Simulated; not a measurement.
Which starts lead to the lowest Sc2TiN3 cell?

Computed with an electronic-structure code, DFT PBE, scalar-relativistic, plane waves, PAW. Each cell gets a short relaxation within its symmetry: 420 eV, a coarse mesh through Γ, smearing of 0.15 eV, at most 16 steps to 0.08 eV/Å and 0.8 GPa. Magnetic atoms start with parallel moments. Energies are free energies per atom, good to about 0.1 eV/atom between metallic cells, end volumes are rough, and groups of ends are read at 0.1 Å.

The candidates are structure types from databases with the species swapped, cells proposed by chemical analogy and random cells on Wyckoff sites, with guessed sizes. Not shown: 9 further candidates, unfinished, in doubt or set aside.

| # | made from | sites | V start (Å³/atom) |
| --- | --- | --- | --- |
| 1 | proposed by analogy (P-3m1) | Sc 2d; Ti 1a; N 2d, 1b | 11.7 |
| 2 | proposed by analogy (C2/m) | Sc 2c, 4h, 2b; Ti 4g; N 8j, 4i | 11.7 |
| 3 | Li2PrO3 cell (Cmmm) | Sc 4j; Ti 2a; N 2b, 4j | 12.8 |
| 4 | proposed by analogy (I4/mmm) | Sc 4e; Ti 2a; N 2b, 4e | 11.7 |
| 5 | proposed by analogy (Immm) | Sc 4i; Ti 2a; N 4j, 2d | 11.7 |
| 6 | random sites (P6/mmm) | Sc 2e; Ti 1b; N 2c, 1a | 16.3 |
| 7 | proposed by analogy (Immm) | Sc 4i; Ti 2a; N 2d, 4i | 12.6 |
| 8 | random sites (P6/mmm) | Sc 2d; Ti 1b; N 3g | 15.3 |
| 9 | La2Al3Ge cell (P-6m2) | Sc 2i; Ti 1a; N 1b, 1c, 1d | 15.9 |

Q: What does the screen give?

A: The lowest end has space group P-3m1 (No. 164) and 10.7 Å³/atom; only candidate 1 reaches it. The lowest start before relaxing, candidate 2, ends close behind. 3 other ends lie within 0.1 eV/atom of it, so the top isn't resolved yet.

```csv
#,E start (eV/atom),E end (eV/atom),end group,V end (Å³/atom),finished,same end as
1,0.08,0.00,P-3m1,10.7,yes,-
2,0.06,0.00,C2/m,10.7,yes,-
5,0.08,0.01,Immm,10.7,yes,-
4,0.10,0.03,I4/mmm,10.8,yes,-
3,0.43,0.23,Cmmm,11.8,yes,-
7,0.57,0.48,Immm,11.9,yes,-
9,2.52,1.61,P-6m2,13.4,yes,-
8,4.32,2.51,P6/mmm,23.6,yes,-
6,4.74,3.31,P6/mmm,17.6,yes,-
```

Energies count from the lowest end; groups are read at 0.1 Å. Ends are matched loosely, so a merged end can be a slightly distorted copy, and ends listed apart can be strained forms of one structure.

The starting moments died out in the four lowest ends; another start or a finer mesh might hold them. The runs shown took about 3.7 CPU minutes on Intel(R) Xeon(R) 6975P-C (Granite Rapids), a shared host. Some candidate types were left out of the draw beforehand, so a known form may be missing.
